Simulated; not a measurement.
The calculation used an electronic-structure code, DFT PBE, scalar-relativistic, plane waves, PAW. All cells share a 420 eV cutoff and Γ-centred k meshes spaced about 0.3 Å⁻¹ or finer (0.25 for metals, 2π included). No spin polarisation in the final relaxations.

All energies are static (0 K, no zero-point motion). All come from trial cells, and lower structures may exist.

Problem. These unrelaxed guesses for ScGa₂As₃ are each relaxed within their symmetry. Order them by the energy at which they end, lowest first.
A.

```
Sc Ga As
1.0
     3.85000    0.00000    0.00000
    -1.92500    3.33420    0.00000
     0.00000    0.00000    9.43000
Sc Ga As
1 2 3
Direct
  0.00000 0.00000 0.00000
  0.66667 0.33333 0.66670
  0.33333 0.66667 0.33330
  0.33333 0.66667 0.83330
  0.66667 0.33333 0.16670
  0.00000 0.00000 0.50000
```

B.

```
Sc Ga As
1.0
    -1.92500    2.72500    5.77500
     1.92500   -2.72500    5.77500
     1.92500    2.72500   -5.77500
Sc Ga As
1 2 3
Direct
  0.00000 0.00000 0.00000
  0.66670 0.66670 0.00000
  0.33330 0.33330 0.00000
  0.83330 0.33330 0.50000
  0.16670 0.66670 0.50000
  0.50000 0.00000 0.50000
```

C.

```
Sc Ga As
1.0
     5.77500   -3.33500    0.00000
     5.77500    3.33500    0.00000
     0.00000    0.00000    6.29000
Sc Ga As
2 4 6
Direct
  0.83330 0.16670 0.50000
  0.16670 0.83330 0.00000
  0.16660 0.50000 0.50000
  0.50000 0.83340 0.50000
  0.50000 0.16660 0.00000
  0.83340 0.50000 0.00000
  0.83340 0.50000 0.61500
  0.50000 0.16660 0.61500
  0.16670 0.83330 0.62500
  0.50000 0.83340 0.11500
  0.16660 0.50000 0.11500
  0.83330 0.16670 0.12500
```

Solution. C (ends in Cmc2_1, 0 meV/atom), A (ends in P-3m1, 105 meV/atom), B (ends in Immm, 132 meV/atom).

With atoms moved at random, Cmc2_1 came back. Without a clear test, and held by symmetry: P-3m1 and Immm. Some structure types and database cells were kept out of the candidates from the start, so a known form may be missing.

Cost: 6 of the runs behind this (PBE cell relaxation; inputs of 6 to 12 atoms) needed 18 s to 6.1 min of wall time each (median 96 s), on one thread of Intel Xeon Platinum 8488C (Sapphire Rapids). Launch command: `dft run input.yaml --threads 1 --pin off --max-ram 2560MiB --backend cpu --events-out ev --progress --plain --runs-dir out`. The hosts were shared with other jobs. The program was a development build.
